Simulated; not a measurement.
Level of theory: DFT PBE, scalar-relativistic, plane waves, PAW. Settings: cutoff 420 eV, Γ-centred meshes spaced at most about 0.3 Å⁻¹ (2π included), Gaussian smearing. No spin polarisation.

These are static total energies at zero pressure.

Question: Which of these relaxed structures of Lu2NF3 is the lowest in energy?
1. Space group P-4m2 (No. 115), tetragonal, a = 3.908 Å, c = 5.546 Å. Around Lu lie 3 F at 2.14–2.24 Å and 2 N at 2.24 Å; N is surrounded by 4 Lu at 2.24 Å; F on a site of symmetry -4m2 has 4 Lu at 2.24 Å; around F on a site of symmetry 2mm lies 1 Lu at 2.14 Å.
2. Space group P-3m1 (No. 164), trigonal, a = 3.638 Å, c = 6.452 Å. Lu has 3 F at 2.19 Å, 3 N at 2.51 Å and 3 F at 2.80 Å; N has 6 Lu at 2.51 Å and 6 F at 2.89 Å; F on a site of symmetry 3m has 3 Lu at 2.19 Å, 3 F at 2.44 Å and 3 N at 2.89 Å; F on a site of symmetry -3m has 6 F at 2.44 Å and 6 Lu at 2.80 Å.

Answer: 1. The other, cell 2, lies 60 meV/atom higher. Counting F or N atoms around Lu (for each partner element, those within 1.25 times its shortest distance or 1.15 times the sum of covalent radii, where it is the nearest in units of that sum or under 1.3; a plus sign parts groups by distance over the sum of covalent radii): cell 1 has Lu 5; cell 2 has Lu 6+3. Both come from invented guesses.

Cells relaxed within their symmetry can be saddle points. Some types were kept out of the candidates beforehand, so the set may lack a known form.
